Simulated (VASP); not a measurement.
A run of VASP 6.6.1:

The input INCAR:

```
PREC = Accurate
ENCUT = 520
EDIFF = 1E-6
ISMEAR = 0
SIGMA = 0.05
LREAL = False
LASPH = True
NELM = 120
ALGO = Normal
ISIF = 2
LWAVE = False
LCHARG = False
LDIPOL = True
IDIPOL = 3
DIPOL = 0.5 0.5 0.501
GGA = CA
IBRION = 2
NSW = 90
EDIFFG = -0.02
KPAR = 2
```

File KPOINTS:

```
Automatic mesh
0
Gamma
  10 10 1
```

The input POSCAR:

```
Si8H
1.0
    3.8205120900      0.0000000000      0.0000000000
   -1.9102560000      3.3086605700      0.0000000000
    0.0000000000      0.0000000000     30.4236235800
Si H
8 1
Direct
    0.0000000000      0.0000000000      0.3580361200
    0.6666670000      0.3333330000      0.3836695600
    0.6666670000      0.3333330000      0.4605699100
    0.3333330000      0.6666670000      0.4862033600
    0.3333330000      0.6666670000      0.5631037000
    0.0000000000      0.0000000000      0.5887371500
    0.0000000000      0.0000000000      0.6656342300
    0.6666670000      0.3333330000      0.6912676800
    0.0000000000      0.0000000000      0.3087323200
```

Potentials or basis: VASP PAW LDA potentials, release 64 (Si, H).

Command:

```console
$ cat potpaw_LDA.64/Si/POTCAR potpaw_LDA.64/H/POTCAR > POTCAR
$ mpirun -np 2 vasp_std > vasp.out
```

Hardware: 2 MPI ranks on Intel(R) Xeon(R) Platinum 8488C (Sapphire Rapids), on a shared host.

Problem. How long does it take, and how much memory?

Solution. Run time: 6.3 min on 2 MPI ranks on Intel(R) Xeon(R) Platinum 8488C (Sapphire Rapids), on a shared host, peak memory 0.4 GiB a rank. Counts: scf iterations 129, k points 14, ion steps 18.
